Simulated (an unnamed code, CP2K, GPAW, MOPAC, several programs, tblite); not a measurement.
# What each method gives for CsH (rocksalt)

Rocksalt CsH, relaxed with r2SCAN in the unnamed code, was computed with several methods. It is cubic, Fm-3m (No. 225); a = 6.379 Å in the conventional setting, 32.44 Å³ an atom. Cs is surrounded by 6 H at 3.19 Å; H is surrounded by 6 Cs at 3.19 Å. The values are computed, spin-unpolarised, and not measurements.

```cif
data_structure
_symmetry_space_group_name_H-M 'Fm-3m'
_symmetry_Int_Tables_number 225
_cell_length_a 6.3785
_cell_length_b 6.3785
_cell_length_c 6.3785
_cell_angle_alpha 90.000
_cell_angle_beta 90.000
_cell_angle_gamma 90.000
_cell_volume 259.51
loop_
_atom_site_label
_atom_site_type_symbol
_atom_site_symmetry_multiplicity
_atom_site_Wyckoff_symbol
_atom_site_fract_x
_atom_site_fract_y
_atom_site_fract_z
_atom_site_occupancy
Cs1 Cs 4 a 0.00000 0.00000 0.00000 1
H1 H 4 b 0.50000 0.00000 0.00000 1
```

Gaps and times are for a single point on this cell; volume and bulk modulus come from each method's own relaxation or energy curve at fixed shape. Times are rough, from shared hosts (Arm Neoverse V1), and each method has its own mesh and cell size. GFN1-xTB (tblite): levels, charges or heat of formation failed a check of plausibility, so no values are given. PM6 (MOPAC), PM7 (MOPAC), GFN1-xTB (tblite), GFN2-xTB (tblite) treat a cluster of cells at its zone centre, which samples few k points: where these miss a band edge, the gap comes out too large for that reason alone. Gaps from k meshes are read at a limited set of points (mesh, symmetry points, PBE's band edges), so each method's own least gap may be somewhat smaller. xTB and the PM methods were fitted mostly to molecules, and can miss a solid's gap by electronvolts. Minimal bases can be far off for gaps. PBE/DZVP lies far from plane-wave PBE here, an effect of basis or sampling. GLLB-SC's gap includes the derivative discontinuity. d marks a direct gap, i an indirect one (no mark: not told apart).

| method | kind | gap (eV) | own volume (Å³/atom) | bulk modulus (GPa) | atoms computed | processor time |
| --- | --- | --- | --- | --- | --- | --- |
| light PBE (260 eV and a coarse mesh) | light plane-wave | 2.32 d | 33.32 | 9 | 2 | 0.62 s |
| PM7 (MOPAC) | semi-empirical | 7.46 | – | – | 64 | – |
| PM6 (MOPAC) | semi-empirical | 4.25 | – | – | 64 | – |
| PBE | semilocal | 2.33 d | 33.22 | 9 | 2 | 1.8 s |
| GFN1-xTB (tblite) | tight binding | – | – | – | 64 | – |
| GFN2-xTB (tblite) | tight binding | 4.39 | – | – | 64 | – |
| r2SCAN | semilocal | 2.68 d | 32.44 | 10 | 2 | 5.1 s |
| GLLB-SC (GPAW) | model potential | 5.72 | – | – | 2 | – |
| PBE/SZV (CP2K) | small basis | 0.21 d | – | – | 2 | – |
| PBE/DZVP (CP2K) | small basis | 1.91 d | – | – | 2 | – |
| PBE/single zeta (GPAW) | small basis | 2.29 d | – | – | 2 | – |

Against r2SCAN (2.68 eV) and with closed or daggered gaps left aside, the nearest gap at the points sampled is that of PBE (-0.35 eV) and the farthest that of PM7 (MOPAC) (+4.78 eV). r2SCAN is only a yardstick of convenience: semilocal gaps usually lie below measured ones, which GLLB-SC and hybrids aim to mend.

Volumes against r2SCAN's: light PBE (260 eV and a coarse mesh) +2.7 %, PBE +2.4 %.

Spin-orbit coupling is left out.
